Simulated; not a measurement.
# Equation of state of zinc, fcc

These are results of DFT, PBE, plane waves (420 eV) with PAW, scalar-relativistic, not measurements.

The cell is scaled uniformly from the relaxed one, with fractional coordinates and shape fixed. Energies are extrapolated to zero smearing, pressures are those at the given smearing. Magnetic state: spin not included.

```csv
V (Å³/atom),E − E₀ (meV/atom),P (GPa)
13.368,58.0,12.01
13.975,22.7,6.88
14.583,4.7,2.90
15.191,0.0,-0.20
15.798,5.7,-2.59
16.406,19.5,-4.43
17.014,39.3,-5.83
```

(1) Fit a third-order Birch-Murnaghan equation.

Answers

(1) V₀ = 15.13 Å³/atom, B₀ = 69 GPa, B₀′ = 5.4.

Timing: 7 timed runs behind this (PBE equation of state) took 1.4 to 2.1 s of wall time each (median 1.6 s), on one thread (processor not recorded). The program was a development build.
